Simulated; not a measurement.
Level of theory: DFT PBE, scalar-relativistic, plane waves, PAW. Cutoff 420 eV, Γ-centred meshes of about 0.25 Å⁻¹ or finer for metals and 0.3 Å⁻¹ for insulators (2π included), Gaussian smearing. No spin polarisation.

All energies are static (0 K, no zero-point motion).

Two relaxed structures of YbCu2Te4:

A.

```
Yb Cu Te
1.0
     5.18768    0.00000    0.00000
     0.00000    5.18768    0.00000
     0.00000    0.00000    8.12959
Yb Cu Te
1 2 4
Direct
  0.00000 0.00000 0.00000
  0.00000 0.50000 0.50000
  0.50000 0.00000 0.50000
  0.72584 0.72584 0.28001
  0.27416 0.27416 0.28001
  0.27416 0.72584 0.71999
  0.72584 0.27416 0.71999
```

B.

```
Yb Cu Te
1.0
    -2.93958    2.93958    6.15048
     2.93958   -2.93958    6.15048
     2.93958    2.93958   -6.15048
Yb Cu Te
1 2 4
Direct
  0.50000 0.50000 0.00000
  0.75000 0.25000 0.50000
  0.25000 0.75000 0.50000
  0.04890 0.04890 0.37295
  0.32405 0.95110 0.00000
  0.67595 0.67595 0.62705
  0.95110 0.32405 0.00000
```

Question: Which is lower in energy, and by how much?

Answer: B is lower, by 6 meV/atom. A has space group P-42m (No. 111), 31.3 Å³/atom and no gap on its mesh; B has space group I-42m (No. 121), 30.4 Å³/atom and no gap. In A, Yb has 4 Te at 3.04 Å; Cu is surrounded by 4 Te at 2.57 Å; Te has 2 Cu at 2.57 Å and 1 Yb at 3.04 Å. In B, around Yb lie 4 Te at 3.11 Å; Cu is surrounded by 4 Te at 2.55 Å; Te has 2 Cu at 2.55 Å, 1 Te at 3.10 Å and 1 Yb at 3.11 Å. Both come from trial cells of a structure search, whose lowest cell (Cmmm, 30.9 Å³/atom) lies 95 meV/atom below the lower of the two.

For metals, differences of a few meV/atom aren't resolved. Spin–orbit coupling, which can matter for Te, is left out. In such compounds of Cu and Yb a zero gap at this level may well be an artefact, since no Hubbard U is applied. Trial moments fell under 0.15 μB along the way in P-42m and I-42m; another start might hold them. Cells relaxed within their symmetry can be saddle points. Some types were kept out of the candidates beforehand, so the set may lack a known form.

Wall time of the runs with 7 atoms in the input, where recorded: PBE single point (2 runs), 28 to 44 s each; PBE cell relaxation (3 runs), 1.7 to 2.9 min each. They ran on one thread of AMD EPYC 9R45 (Zen 5). Launch command: `dft run input.yaml --threads 1 --pin off --max-ram 2560MiB --backend cpu --events-out ev --progress --plain --runs-dir out`. This isn't a like-for-like benchmark. The hosts were shared with other jobs. The program was a development build.
